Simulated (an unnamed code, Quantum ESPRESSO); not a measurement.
# The work function of Au(100), 5 layers, one monolayer of Sn on top sites, level by level, part 3 of 6

How much energy does it take to lift an electron out of Au(100), 5 layers, one monolayer of Sn on top sites, and how far do the settings matter?

Quantum ESPRESSO 7.5; plane-wave DFT, PBE, GBRV ultrasoft pseudopotentials; geometry and cross-check by the unnamed code with PAW datasets.

So far. Step 3 (Self-consistent run): The run needed 56 iterations to bring the estimated error under 1e-07 Ry; the largest force on any atom, held or free, is 0.47 eV/Å. Step 4 (Potential by pp.x): The vacuum is flat to 0.7 meV/Å, so its level is well defined. Inside the slab the curve depends on the local part of the pseudopotentials; only the vacuum level has a meaning of its own.

## Step 5: Macroscopic average

average.x takes the planar mean and smooths it over a window of one repeat.

avg.in

```
1
pot.dat
1.0
533
3
3.8550412942
```

Run with:

```sh
OMP_NUM_THREADS=1 average.x < avg.in > avg.out
```

What it wrote:

```text
[banner, memory and clock lines left out]
Program AVERAGE v.7.5 starts

          URL

     Reading header from file  pot.dat
     Reading data from file  pot.dat
     Output written to file avg.dat

[...]
```

Hardware: 1 MPI rank of Arm Neoverse V2, shared host.

Read from the output:

| Quantity | Value |
| --- | --- |
| average.x's running mean inside the slab, on the run's own zero | 3.014 eV |
| mean potential by an exact Fourier window inside the slab, on the run's own zero | 3.017 eV |

The potential energy (planar mean) oscillates, so the rows of the table below give means over windows of 1 Å about each position, cut where the curve ends. Its maxima inside the range that stand out by 2 % of the span (Å: eV): 8.3: -1.01, 9.3: -1.36, 10.3: -1.46, 11.4: -1.49, 12.4: -1.34, 13.5: -0.506, 14.5: -1.31, 15.6: -0.283, 16.8: -1.26, 18.0: 1.86. Its minima: 7.9: -1.63, 8.8: -2.05, 9.8: -2.41, 10.8: -2.41, 11.9: -2.34, 12.8: -2.19, 14.1: -2.15, 15.0: -2.14, 16.3: -2.12, 17.2: -1.91, 19.5: -18.8.

Electrostatic potential energy of an electron, with the sawtooth; zero at the Fermi level; window 2.0400 Å. The potential energy by z; means over each step:

```csv
z (Å),planar mean (eV),running mean (eV)
0,4.94,4.72
1,5.02,4.98
2,5.02,5.02
3,5.02,5.02
4,5.02,5.02
5,5.01,5.00
6,4.89,4.64
7,3.04,2.44
8,-1.19,-0.445
9,-1.67,-1.66
10,-1.94,-1.88
11,-1.94,-1.92
12,-1.86,-1.83
13,-1.51,-1.54
14,-1.56,-1.51
15,-1.59,-1.45
16,-1.29,-1.40
17,-1.50,-0.939
18,0.861,-2.06
19,-11.4,-8.94
20,-10.7,-8.59
21,2.14,0.0632
22,3.68,3.47
23,3.80,3.78
24,3.81,3.81
25,3.81,3.81
26,3.83,3.96
27,4.32,4.37
```

Where the running mean is not flat inside, average.x's window, rounded to the grid, doesn't match the spacings there.

## Step 6: Valence density

plot_num = 0 writes the valence density.

rho.in

```
&inputpp
  prefix = 'scf'
  outdir = './out'
  filplot = 'rho.dat'
  plot_num = 0
/
```

Run with:

```sh
OMP_NUM_THREADS=1 mpirun -n 4 pp.x -in rho.in > rho.out
```

What it wrote:

```text
[banner, memory and clock lines left out]
Program POST-PROC v.7.5 starts

          URL

     ./out/scf.save/

     IMPORTANT: XC functional enforced from input :
     Exchange-correlation= PBE
                           (   1   4   3   4   0   0   0)
     Any further DFT definition will be discarded
     Please, verify this is what you really want

     Check: negative core charge=   -0.000005

     negative rho (up, down):  7.417E-05 0.000E+00

     Adding external electric field

     Computed dipole along edir(3) :
        Dipole                0.1052 Ry au,          0.2673 Debye
        Dipole field          0.0009 Ry au,

        Potential amp.       -0.0854 Ry
        Total length         49.2720 bohr

     Calling punch_plot, plot_num =   0
     Writing data to file  rho.dat
     Message from routine chdens:
     namelist plot not found or invalid, exiting
```

This step gave:

- electrons by integration: 69.00 e

The valence density, planar mean oscillates, so the rows of the table below give means over windows of 2.15 Å about each position, cut where the curve ends. Its maxima inside the range that stand out by 2 % of the span (Å: e/Å³): 8.3: 0.971, 10.3: 0.978, 12.3: 0.978, 14.5: 0.972, 16.7: 0.968, 19.5: 1.50. Its minima: 9.3: 0.329, 11.3: 0.330, 13.5: 0.276, 15.6: 0.258, 18.2: 0.135.

Mean over planes. Table of valence density, planar mean by z; means over each step:

```csv
z (Å),"valence density, planar mean (e/Å³)"
3.22,7.2e-6
5.37,0.00231
7.52,0.435
9.67,0.655
11.82,0.648
13.97,0.612
16.12,0.598
18.27,0.420
20.42,0.483
22.57,0.00233
24.72,1.2e-5
```

Valence density in the ca plane at fractional y = 0.000, with atoms of Au and Sn within 0.2 Å of it. It is the smooth field of the valence electrons, not physical close to the nuclei.

Ten steps, logarithmic in the rise over the least value, from '0' (0.0 e/Å³) to '9' (9.3 e/Å³), each cell a mean:
```
11235787642111235787643479985210000000000000
22234666532222224666532357763210000000000000
22223444322222223444322234432100000000000000
22222232222222222232211123322100000000000000
22222333222222222333221223332100000000000000
22224565422222223565432245643100000000000000
11235777632111235777643368974210000000000000
11236788642111236787643489995210000000000000
```
Columns run along c (16.0 Å, from fractional 0.37 to 0.96 of the cell), rows up along a (2.9 Å). Atoms in or near the plane, at fractional coordinates: Au at (0.46, 0.00), Au at (0.62, 0.00), Sn at (0.72, 0.00).

The density integrates to 69.000 electrons, as the 69 of the input ask.

## Step 7: Projections on atomic orbitals

Projections on atomic orbitals tell which layers and orbitals hold the states near the zero of energy.

pdos.in

```
&projwfc
  prefix = 'scf'
  outdir = './out'
  filpdos = 'pdos'
  Emin = -3.096
  Emax = 8.904
  DeltaE = 0.1
  ngauss = 0
  degauss = 0.01
/
```

Run with:

```sh
OMP_NUM_THREADS=1 mpirun -n 4 projwfc.x -in pdos.in > pdos.out
```

What it wrote:

```text
[banner, memory and clock lines left out]
Program PROJWFC v.7.5 starts

          URL

     ./out/scf.save/

     IMPORTANT: XC functional enforced from input :
     Exchange-correlation= PBE
                           (   1   4   3   4   0   0   0)
     Any further DFT definition will be discarded
     Please, verify this is what you really want

     Check: negative core charge=   -0.000005

     negative rho (up, down):  7.417E-05 0.000E+00

     Adding external electric field

     Computed dipole along edir(3) :
        Dipole                0.1052 Ry au,          0.2673 Debye
        Dipole field          0.0009 Ry au,

        Potential amp.       -0.0854 Ry
        Total length         49.2720 bohr

     Gaussian broadening (read from input): ngauss,degauss=   0    0.010000

     Calling projwave ....
     one sub-group per band group will be used

     linear algebra parallelized on   4 procs

  Problem Sizes
  natomwfc =           54
  nx       =           27
  nbnd     =           42
  nkstot   =           34
  npwx     =         1683
  nkb      =          143

     Atomic states used for projection
     (read from pseudopotential files):

     state #   1: atom   1 (Au ), wfc  1 (l=2 m= 1)
     state #   2: atom   1 (Au ), wfc  1 (l=2 m= 2)
     state #   3: atom   1 (Au ), wfc  1 (l=2 m= 3)
     state #   4: atom   1 (Au ), wfc  1 (l=2 m= 4)
     state #   5: atom   1 (Au ), wfc  1 (l=2 m= 5)
     state #   6: atom   1 (Au ), wfc  2 (l=0 m= 1)
     state #   7: atom   1 (Au ), wfc  3 (l=1 m= 1)
     state #   8: atom   1 (Au ), wfc  3 (l=1 m= 2)
     state #   9: atom   1 (Au ), wfc  3 (l=1 m= 3)
     state #  10: atom   2 (Au ), wfc  1 (l=2 m= 1)
     state #  11: atom   2 (Au ), wfc  1 (l=2 m= 2)
     state #  12: atom   2 (Au ), wfc  1 (l=2 m= 3)
     state #  13: atom   2 (Au ), wfc  1 (l=2 m= 4)
     state #  14: atom   2 (Au ), wfc  1 (l=2 m= 5)
     state #  15: atom   2 (Au ), wfc  2 (l=0 m= 1)
     state #  16: atom   2 (Au ), wfc  3 (l=1 m= 1)
     state #  17: atom   2 (Au ), wfc  3 (l=1 m= 2)
     state #  18: atom   2 (Au ), wfc  3 (l=1 m= 3)
     state #  19: atom   3 (Au ), wfc  1 (l=2 m= 1)
     state #  20: atom   3 (Au ), wfc  1 (l=2 m= 2)
     state #  21: atom   3 (Au ), wfc  1 (l=2 m= 3)
     state #  22: atom   3 (Au ), wfc  1 (l=2 m= 4)
     state #  23: atom   3 (Au ), wfc  1 (l=2 m= 5)
     state #  24: atom   3 (Au ), wfc  2 (l=0 m= 1)
     state #  25: atom   3 (Au ), wfc  3 (l=1 m= 1)
     state #  26: atom   3 (Au ), wfc  3 (l=1 m= 2)
     state #  27: atom   3 (Au ), wfc  3 (l=1 m= 3)
     state #  28: atom   4 (Au ), wfc  1 (l=2 m= 1)
     state #  29: atom   4 (Au ), wfc  1 (l=2 m= 2)
     state #  30: atom   4 (Au ), wfc  1 (l=2 m= 3)
     state #  31: atom   4 (Au ), wfc  1 (l=2 m= 4)
     state #  32: atom   4 (Au ), wfc  1 (l=2 m= 5)
     state #  33: atom   4 (Au ), wfc  2 (l=0 m= 1)
     state #  34: atom   4 (Au ), wfc  3 (l=1 m= 1)
     state #  35: atom   4 (Au ), wfc  3 (l=1 m= 2)
     state #  36: atom   4 (Au ), wfc  3 (l=1 m= 3)
     state #  37: atom   5 (Au ), wfc  1 (l=2 m= 1)
     state #  38: atom   5 (Au ), wfc  1 (l=2 m= 2)
     state #  39: atom   5 (Au ), wfc  1 (l=2 m= 3)
     state #  40: atom   5 (Au ), wfc  1 (l=2 m= 4)
     state #  41: atom   5 (Au ), wfc  1 (l=2 m= 5)
     state #  42: atom   5 (Au ), wfc  2 (l=0 m= 1)
     state #  43: atom   5 (Au ), wfc  3 (l=1 m= 1)
     state #  44: atom   5 (Au ), wfc  3 (l=1 m= 2)
     state #  45: atom   5 (Au ), wfc  3 (l=1 m= 3)
     state #  46: atom   6 (Sn ), wfc  1 (l=2 m= 1)
     state #  47: atom   6 (Sn ), wfc  1 (l=2 m= 2)
     state #  48: atom   6 (Sn ), wfc  1 (l=2 m= 3)
     state #  49: atom   6 (Sn ), wfc  1 (l=2 m= 4)
     state #  50: atom   6 (Sn ), wfc  1 (l=2 m= 5)
     state #  51: atom   6 (Sn ), wfc  2 (l=0 m= 1)
     state #  52: atom   6 (Sn ), wfc  3 (l=1 m= 1)
     state #  53: atom   6 (Sn ), wfc  3 (l=1 m= 2)
     state #  54: atom   6 (Sn ), wfc  3 (l=1 m= 3)

[... projections of each state ...]
Lowdin Charges:

     Atom #   1: total charge =  10.9513, s =  0.5262,
     Atom #   1: total charge =  10.9513, p =  0.7416, pz=  0.1612, px=  0.2902, py=  0.2902,
     Atom #   1: total charge =  10.9513, d =  9.6834, dz2=  1.9603, dxz=  1.9389, dyz=  1.9389, dx2-y2=  1.8883, dxy=  1.9570,
     Atom #   2: total charge =  11.0262, s =  0.4106,
     Atom #   2: total charge =  11.0262, p =  0.9855, pz=  0.3565, px=  0.3145, py=  0.3145,
     Atom #   2: total charge =  11.0262, d =  9.6301, dz2=  1.9411, dxz=  1.9183, dyz=  1.9183, dx2-y2=  1.9002, dxy=  1.9521,
     Atom #   3: total charge =  11.0020, s =  0.4090,
     Atom #   3: total charge =  11.0020, p =  0.9627, pz=  0.3229, px=  0.3199, py=  0.3199,
     Atom #   3: total charge =  11.0020, d =  9.6303, dz2=  1.9469, dxz=  1.9140, dyz=  1.9140, dx2-y2=  1.9033, dxy=  1.9520,
     Atom #   4: total charge =  11.0410, s =  0.4247,
     Atom #   4: total charge =  11.0410, p =  0.9826, pz=  0.3397, px=  0.3214, py=  0.3214,
     Atom #   4: total charge =  11.0410, d =  9.6338, dz2=  1.9414, dxz=  1.9221, dyz=  1.9221, dx2-y2=  1.8929, dxy=  1.9554,
     Atom #   5: total charge =  11.1890, s =  0.5413,
     Atom #   5: total charge =  11.1890, p =  1.0183, pz=  0.3573, px=  0.3305, py=  0.3305,
     Atom #   5: total charge =  11.1890, d =  9.6294, dz2=  1.8663, dxz=  1.9529, dyz=  1.9529, dx2-y2=  1.8886, dxy=  1.9687,
     Atom #   6: total charge =  13.7234, s =  1.4222,
     Atom #   6: total charge =  13.7234, p =  2.3123, pz=  0.7106, px=  0.8008, py=  0.8008,
     Atom #   6: total charge =  13.7234, d =  9.9889, dz2=  1.9966, dxz=  1.9986, dyz=  1.9986, dx2-y2=  1.9961, dxy=  1.9988,
     Spilling Parameter:   0.0010
```

This step gave:

```
spilling of the projection : 0.001
```

Projected DOS an atom over height of the atomic layer and energy from the Fermi level. Columns are the atomic layers from the bottom up.

Ten even steps from '_' (0.08 states/eV) to '@' (3.71 states/eV), each cell a mean:
```
__________::
____________
____________
........____
____________
__________..
__________..
--::........
######++::__
@@====##++__
**--==++**__
@@==++****..
++--==**@@__
**####++##__
====##**##__
--====++++__
::++--++++__
::**====--__
..====::..__
__::::..__..
____________
__________..
```
Columns: height of the atomic layer (Å) from 8.3 to 19.5 (not evenly spaced); rows upwards: energy from the Fermi level (eV) from -8.00 to 1.50.

The atomic orbitals miss 0.1 % of the occupied states; for empty states the projections can miss much more.

## Step 8: Self-consistent run: open boundaries by the effective screening medium

Open boundaries by another road: assume_isolated = 'esm' with bc1, the slab centred on z = 0.

esm.in

```
&control
  prefix = 'esm'
  outdir = './out'
  pseudo_dir = './pseudo'
  calculation = 'scf'
  tprnfor = .true.
/
&system
  ibrav = 0
  nat = 6
  ntyp = 2
  ecutwfc = 40
  ecutrho = 200
  occupations = 'smearing'
  smearing = 'mv'
  degauss = 0.02
  assume_isolated = 'esm'
  esm_bc = 'bc1'
/
&electrons
  conv_thr = 1e-07
  mixing_beta = 0.4
  electron_maxstep = 120
  mixing_mode = 'local-TF'
/
ATOMIC_SPECIES
  Au  196.9666  au_pbe_v1.uspp.F.UPF
  Sn  118.7100  sn_pbe_v1.4.uspp.F.UPF
CELL_PARAMETERS angstrom
  2.88499566720000 0.00000000000000 0.00000000000000
  0.00000000000000 2.88499566720000 0.00000000000000
  0.00000000000000 0.00000000000000 27.16000000000000
ATOMIC_POSITIONS crystal
  Au  0.000000000000 0.000000000000 -0.205931066139
  Au  0.500000000000 0.500000000000 -0.130820609639
  Au  0.000000000000 0.000000000000 -0.055710153039
  Au  0.500000000000 0.500000000000 0.023735594042
  Au  0.000000000000 0.000000000000 0.104702389562
  Sn  0.000000000000 0.000000000000 0.205931066139
K_POINTS automatic
  8 8 1 0 0 0
```

Run with:

```sh
OMP_NUM_THREADS=1 mpirun -n 4 pw.x -nk 4 -in esm.in > esm.out
```

What it wrote:

```text
[banner, memory and clock lines left out]
Program PWSCF v.7.5 starts

          URL

     Message from routine setup:
     using ibrav=0 with symmetry is DISCOURAGED, use correct ibrav instead

     G-vector sticks info

     bravais-lattice index     =            0
     lattice parameter (alat)  =       5.4519  a.u.
     unit-cell volume          =    1525.5158 (a.u.)^3
     number of atoms/cell      =            6
     number of atomic types    =            2
     number of electrons       =        69.00
     number of Kohn-Sham states=           42
     kinetic-energy cutoff     =      40.0000  Ry
     charge density cutoff     =     200.0000  Ry
     scf convergence threshold =      1.0E-07
     mixing beta               =       0.4000
     number of iterations used =            8  local-TF  mixing
     Exchange-correlation=  SLA  PW   PBX  PBC
                           (   1   4   3   4   0   0   0)

     Effective Screening Medium Method
     Boundary Conditions: Vacuum-Slab-Vacuum
     total charge in unit cell        =   0.0000
     grid points for fit at edges     =        4

     celldm(1)=   5.451852  celldm(2)=   0.000000  celldm(3)=   0.000000
     celldm(4)=   0.000000  celldm(5)=   0.000000  celldm(6)=   0.000000

     crystal axes: (cart. coord. in units of alat)
               a(1) = (   1.000000   0.000000   0.000000 )
               a(2) = (   0.000000   1.000000   0.000000 )
               a(3) = (   0.000000   0.000000   9.414226 )

     reciprocal axes: (cart. coord. in units 2 pi/alat)
               b(1) = (  1.000000  0.000000  0.000000 )
               b(2) = (  0.000000  1.000000  0.000000 )
               b(3) = (  0.000000  0.000000  0.106222 )

     PseudoPot. # 1 for Au read from file:
     ./pseudo/au_pbe_v1.uspp.F.UPF
     Pseudo is Ultrasoft + core correction, Zval = 11.0
     Generated by new atomic code, or converted to UPF format
     Using radial grid of  985 points,  7 beta functions with:
                l(1) =   0
                l(2) =   0
                l(3) =   1
                l(4) =   1
                l(5) =   2
                l(6) =   2
                l(7) =   3
     Q(r) pseudized with  6 coefficients,  rinner =    1.900   1.900   1.900
                                                       1.900   1.900   1.900
                                                       1.900

     PseudoPot. # 2 for Sn read from file:
     ./pseudo/sn_pbe_v1.4.uspp.F.UPF
     Pseudo is Ultrasoft + core correction, Zval = 14.0
     Generated by new atomic code, or converted to UPF format
     Using radial grid of  891 points,  6 beta functions with:
                l(1) =   0
                l(2) =   0
                l(3) =   1
                l(4) =   1
                l(5) =   2
                l(6) =   2
     Q(r) pseudized with  8 coefficients,  rinner =    1.350   1.350   1.350
[...]
total energy              =    -739.00162664 Ry
     estimated scf accuracy    <       9.22364617 Ry

     iteration #112     ecut=    40.00 Ry     beta= 0.40
     Davidson diagonalization with overlap
     ethr =  1.00E-02,  avg # of iterations =  1.0

     negative rho (up, down):  7.526E-02 0.000E+00

     total energy              =    -738.84535924 Ry
     estimated scf accuracy    <       7.19354372 Ry

     iteration #113     ecut=    40.00 Ry     beta= 0.40
     Davidson diagonalization with overlap
     ethr =  1.00E-02,  avg # of iterations =  1.0

     negative rho (up, down):  9.250E-02 0.000E+00

     total energy              =    -738.98984598 Ry
     estimated scf accuracy    <       6.51544508 Ry

     iteration #114     ecut=    40.00 Ry     beta= 0.40
     Davidson diagonalization with overlap
     ethr =  9.44E-03,  avg # of iterations =  1.0

     negative rho (up, down):  1.018E-01 0.000E+00

     total energy              =    -738.70637398 Ry
     estimated scf accuracy    <       6.86067430 Ry

     iteration #115     ecut=    40.00 Ry     beta= 0.40
     Davidson diagonalization with overlap
     ethr =  9.44E-03,  avg # of iterations =  1.3

     negative rho (up, down):  2.995E-01 0.000E+00

     total energy              =    -738.27641071 Ry
     estimated scf accuracy    <       8.06812800 Ry

     iteration #116     ecut=    40.00 Ry     beta= 0.40
     Davidson diagonalization with overlap
     ethr =  9.44E-03,  avg # of iterations =  1.3

     negative rho (up, down):  3.323E-01 0.000E+00

     total energy              =    -738.36819992 Ry
     estimated scf accuracy    <       8.57132091 Ry

     iteration #117     ecut=    40.00 Ry     beta= 0.40
     Davidson diagonalization with overlap
     ethr =  9.44E-03,  avg # of iterations =  1.0

     negative rho (up, down):  3.271E-01 0.000E+00

     total energy              =    -738.36863018 Ry
     estimated scf accuracy    <       8.31016627 Ry

     iteration #118     ecut=    40.00 Ry     beta= 0.40
     Davidson diagonalization with overlap
     ethr =  9.44E-03,  avg # of iterations =  1.0

     negative rho (up, down):  2.587E-01 0.000E+00

     total energy              =    -738.10209497 Ry
     estimated scf accuracy    <       6.21221916 Ry

     iteration #119     ecut=    40.00 Ry     beta= 0.40
     Davidson diagonalization with overlap
     ethr =  9.00E-03,  avg # of iterations =  1.3

     negative rho (up, down):  5.386E-01 0.000E+00

     total energy              =    -737.09787941 Ry
     estimated scf accuracy    <       4.68935762 Ry

     iteration #120     ecut=    40.00 Ry     beta= 0.40
     Davidson diagonalization with overlap
     ethr =  6.80E-03,  avg # of iterations =  1.1

     negative rho (up, down):  4.762E-01 0.000E+00

     total energy              =    -736.98995943 Ry
     estimated scf accuracy    <      11.48929481 Ry

     End of self-consistent calculation

     convergence NOT achieved after 120 iterations: stopping

     XML data file, charge density

Note: The following floating-point exceptions are signalling: IEEE_DIVIDE_BY_ZERO IEEE_UNDERFLOW_FLAG
Note: The following floating-point exceptions are signalling: IEEE_DIVIDE_BY_ZERO IEEE_UNDERFLOW_FLAG
Note: The following floating-point exceptions are signalling: IEEE_DIVIDE_BY_ZERO IEEE_UNDERFLOW_FLAG
Note: The following floating-point exceptions are signalling: IEEE_DIVIDE_BY_ZERO IEEE_UNDERFLOW_FLAG
```

The run ended without convergence. The estimated SCF accuracy went from 7.69e+03 Ry in the first cycle kept to 4.69 Ry at best and 11.5 Ry in the last.

More iterations help only where the error still falls; otherwise the mixing, the start or the set-up has to change.

(Part 3 of 6 ends here.)

[Logs are printed without paths, hosts, clocks, repeated set-up lines and the standing remarks that a program may print on its own settings, such as how far it seeks lower states.]

[Hosts, paths, dates, database ids (printed as entryN), source tags and the programs' standing remarks are cut or masked in the printed files.]

[Maps of the electrostatic potential energy from the unnamed code leave out the sawtooth potential of an applied field or a dipole correction, so their vacuum need not be flat; planar profiles and work functions include it.]
